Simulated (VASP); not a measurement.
# PbO, Bader charges: which settings are enough?

PbO, P4/nmm (no. 129), 4 atoms in the cell. PBE, Bader analysis of the density; PAW potentials Pb_d, O (PBE set). VASP 6.6.1.

Wanted: Bader charges within 0.02 e; Bader volumes within 2 %.

Bader charges: positive where electrons are lost; found after the run by Yu and Trinkle's weights, with regions from AECCAR0 + AECCAR2 (from CHGCAR where LAECHG is off, as in the naive input) and electrons from CHGCAR.

POSCAR:
```
PbO
1.0
    3.9900000000      0.0000000000      0.0000000000
    0.0000000000      3.9900000000      0.0000000000
    0.0000000000      0.0000000000      5.0100000000
Pb O
2 2
Direct
    0.5000000000      0.0000000000      0.7600000000
    0.0000000000      0.5000000000      0.2400000000
    0.5000000000      0.5000000000      0.0000000000
    0.0000000000      0.0000000000      0.0000000000
```

The series start from Fine FFT grid: 64 × 64 × 80; Cutoff ENCUT (eV): 500; k mesh: 5 × 5 × 4; PREC: Accurate. Each series keeps the choices made before it, and each single choice may use up half of a tolerance.

## Fine FFT grid

| Fine FFT grid | Bader charges, largest deviation (e) | Bader volumes, largest deviation against the largest value | SCF iterations | Time (s) |
|---|---|---|---|---|
| 36 × 36 × 42 | 0.004 | 0.092 % | 14 | 10 |
| 48 × 48 × 56 | 0.002 | 0.05 % | 14 | 11 |
| 64 × 64 × 80 | 0.001 | 0.031 % | 14 | 15 |
| 90 × 90 × 112 | 0.001 | 0.012 % | 14 | 22 |
| 126 × 126 × 160 (reference) | 0.000 | 0 % | 14 | 47 |

Chosen: 36 × 36 × 42, the loosest value from which every tighter one stays within half of the tolerance.

## Cutoff ENCUT (eV)

| Cutoff ENCUT (eV) | Bader charges, largest deviation (e) | Bader volumes, largest deviation against the largest value | SCF iterations | Time (s) |
|---|---|---|---|---|
| 300 | 0.016 | 0.073 % | 14 | 6.9 |
| 400 | 0.003 | 0.11 % | 14 | 11 |
| 500 | 0.002 | 0.023 % | 14 | 10 |
| 700 (reference) | 0.000 | 0 % | 14 | 19 |

Chosen: 400.

## k mesh

| k mesh | Bader charges, largest deviation (e) | Bader volumes, largest deviation against the largest value | SCF iterations | Time (s) |
|---|---|---|---|---|
| 3 × 3 × 2 | 0.001 | 0.015 % | 14 | 6.5 |
| 4 × 4 × 3 | 0.001 | 0.012 % | 14 | 8.3 |
| 5 × 5 × 4 | 0.000 | 0.0039 % | 14 | 11 |
| 7 × 7 × 6 | 0.000 | 0.0039 % | 14 | 19 |
| 10 × 10 × 8 (reference) | 0.000 | 0 % | 14 | 46 |

Chosen: 3 × 3 × 2.

## PREC

| PREC | Bader charges, largest deviation (e) | Bader volumes, largest deviation against the largest value | SCF iterations | Time (s) |
|---|---|---|---|---|
| Accurate | 0.000 | 0 % | 14 | 6.5 |
| Normal | 0.000 | 0.0077 % | 14 | 5.2 |

Chosen: Accurate; no other choice that stays within half of the tolerance saves 30 % of the time.

## All choices together

| Input | Bader charges, largest deviation (e) | Bader volumes, largest deviation against the largest value | Time (s) |
|---|---|---|---|
| pseudo valence density as the reference, default grid (naive) | 0.009 | 0.23 % | 6.8 |
| chosen settings | 0.002 | 0.0039 % | 6.5 |
| reference settings throughout | 0.000 | 0 % | 140 |

The tolerance is met.

Values of the reference run: Bader charges: 1.158, 1.158, -1.158, -1.158 e; Bader volumes: 26.01, 26.01, 13.87, 13.87 Å³.

## The input

INCAR:
```
SYSTEM = PbO
  ALGO = Normal
  EDIFF = 1E-6
  ENCUT = 400
  GGA = PE
  ISMEAR = 0
  KPAR = 4
  LAECHG = .True.
  LASPH = .True.
  LCHARG = .True.
  LORBIT = 11
  LREAL = .False.
  LWAVE = .False.
  NBANDS = 28
  NELM = 120
  NGXF = 36
  NGYF = 36
  NGZF = 42
  PREC = Accurate
  SIGMA = 0.02
```

KPOINTS:
```
Automatic mesh
0
Gamma
  3 3 2
  0 0 0
```

Commands:
```
cat potpaw_PBE.64/Pb_d/POTCAR potpaw_PBE.64/O/POTCAR > POTCAR
mpirun -np 4 vasp_std > vasp.out
# then, outside VASP: Bader regions from AECCAR0 + AECCAR2, electrons from CHGCAR
```

The naive input happens to agree within the tolerance here, in 6.8 s.

Limits: the charges usually drift with the spacing of the fine grid, so the finest grid run can still be off by some thousandths to hundredths of an electron.

The chosen input took VASP 6.6.1 6.5 s on 4 cores (Intel Xeon Platinum 8259CL @ 2.50GHz (Skylake/Cascade Lake)), a shared host.

## An input that fails: density file switched off

It ends without the result that was asked for.

Changes against the starting input:
```
- LCHARG = True
+ LCHARG = False
```
